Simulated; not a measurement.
Rb₂Te in the antifluorite structure, relaxed with r2SCAN, was run in a PAW code under altered settings. All numbers are computed, without spin polarisation but where a row says otherwise.

```yaml
crystal:
  lattice:
    - [0.00000, 4.27617, 4.27617]
    - [4.27617, 0.00000, 4.27617]
    - [4.27617, 4.27617, 0.00000]
  atoms:
    - { symbol: Te, position: [0.00000, 0.00000, 0.00000] }
    - { symbol: Rb, position: [0.25000, 0.25000, 0.25000] }
    - { symbol: Rb, position: [0.75000, 0.75000, 0.75000] }
```

The base run's other keys:
```yaml
kpoints:
  mp_grid: { grid: [2, 2, 2] }
hamiltonian:
  xc: hse06
scf:
  occupations: { method: fixed }
  n_extra_bands: 4
```

It takes 12 iterations with 3119 plane waves at 420 eV and 3 k points, and leaves a mean stress of +0.11 GPa. The gap over this mesh is 2.666 eV. It ran on 4 threads of Arm Neoverse N1, with other jobs on the host.

Outcomes, with energy and stress as changes against the base:
```
                                      setting            outcome  ΔF (meV/atom)  Δ mean stress (GPa)  gap on the mesh (eV)  iterations  wall time
    PBE hybrid, exx coeff 0.15, omega 0.5 1/Å          converged              –                 +0.1                 2.085          10      8.2 s
  PBE hybrid, exx coeff 0.4, omega 0.2078 1/Å          converged              –                 -0.1                 3.154          12      8.7 s
     PBE hybrid, exx coeff 0.4, omega 0.5 1/Å          converged              –                  0.0                 2.427          12      9.1 s
hamiltonian.xc: r2scan50 (cutoff then 500 eV)          converged              –                 -0.3                 4.782          15       19 s
       scf.occupations: methfessel_paxton 0.5  converged, warned            0.0                  0.0                 2.666          12      9.1 s
```
A dash marks a value that wasn't obtained or can't be compared. Stress is positive in compression. The base took 8.2 s. The base's mesh is coarse for a hybrid, so its own values aren't converged.

- PBE hybrid, exx coeff 0.15, omega 0.5 1/Å. That is 15 % exact exchange, screened with ω = 0.5 1/Å, against HSE06's 25 % screened at 0.208 1/Å. The mean stress moves by +0.1 GPa and the gap on the mesh by -0.581 eV (to 2.085). Totals of different functionals aren't comparable.
- PBE hybrid, exx coeff 0.4, omega 0.2078 1/Å. That is 40 % exact exchange, screened with ω = 0.2078 1/Å, against HSE06's 25 % screened at 0.208 1/Å. The mean stress moves by -0.1 GPa and the gap on the mesh by +0.488 eV (to 3.154). Totals of different functionals aren't comparable. The program warns that on this mesh the truncation of the exchange isn't bounded, so part of the change can be an error of the mesh.
- PBE hybrid, exx coeff 0.4, omega 0.5 1/Å. That is 40 % exact exchange, screened with ω = 0.5 1/Å, against HSE06's 25 % screened at 0.208 1/Å. The mean stress moves by 0.0 GPa and the gap on the mesh by -0.239 eV (to 2.427). Totals of different functionals aren't comparable.
- hamiltonian.xc: r2scan50. The cutoff follows the functional, from 420 to 500 eV. The mean stress moves by -0.3 GPa and the gap on the mesh by +2.116 eV (to 4.782). It's another functional on the same cell, so totals aren't comparable.
- scf.occupations: methfessel_paxton 0.5. Energy, stress and gap stay within 1 meV an atom, 0.1 GPa and 0.005 eV of the base. The term −TS is +0.4 meV an atom, of a sign that arises since this scheme's broadening is partly negative. Warned: smearing energy in gap.

Within 1 meV an atom, 0.1 GPa and 0.005 eV of the base stay: scf.occupations: methfessel_paxton 0.5.

Spin-orbit coupling is left out, which matters wherever the heavy atoms make up the band edges.

The stress of a hybrid is loosely converged in these runs.

The meshes of the hybrids are coarse, so their gaps aren't converged to the digits shown.
